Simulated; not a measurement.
**Two states of NaVF₃**

```yaml
crystal:
  lattice:
    - [4.27973, 0.00000, 0.00000]
    - [0.00000, 4.27973, 0.00000]
    - [0.00000, 0.00000, 8.55947]
  atoms:
    - { symbol: V, position: [0.00000, 0.00000, 0.00000] }
    - { symbol: V, position: [0.00000, 0.00000, 0.50000] }
    - { symbol: F, position: [0.50000, 0.00000, 0.00000] }
    - { symbol: F, position: [0.50000, 0.00000, 0.50000] }
    - { symbol: F, position: [0.00000, 0.50000, 0.00000] }
    - { symbol: F, position: [0.00000, 0.50000, 0.50000] }
    - { symbol: F, position: [0.00000, 0.00000, 0.25000] }
    - { symbol: F, position: [0.00000, 0.00000, 0.75000] }
    - { symbol: Na, position: [0.50000, 0.50000, 0.25000] }
    - { symbol: Na, position: [0.50000, 0.50000, 0.75000] }
```

The numbers come from plane-wave PAW DFT: PBE, with U_eff = 2.08 eV on V d (all-electron-ortho-atomic projectors), 420 eV, 4×4×2 (shifted by 0.5, 0.5, 0.5 steps) k points, fermi-dirac occupations (width 0.1 eV). Nothing was relaxed.

State A: V1 up, V2 up (collinear spin). State B: V1 up, V2 down (collinear spin).

Compare the two self-consistent states.

State B is lower by 1.6 meV an atom at zero smearing.

```
state  free energy (meV/atom)  largest moment in a small sphere (μB)  net moment (μB/cell)  gap on mesh (eV)  pressure (GPa)  largest force (eV/Å)
    A                     1.6                                   2.30                  6.00              1.46            -5.2                  0.00
    B                     0.0                                   2.30                  0.00              1.56            -5.3                  0.00
```

Origin: a known structure type with other elements, at an estimated volume, so it need not be a known compound. Caveats: the mesh misses a band edge that the path finds; an odd or shifted mesh can miss the band edges, so this level's true gap may be smaller.

Timing: of two timed runs behind this (inputs of 10 atoms), the shorter took 31 s of wall time and the longer 37 s, on 2 threads (processor not recorded). The program was a development build.
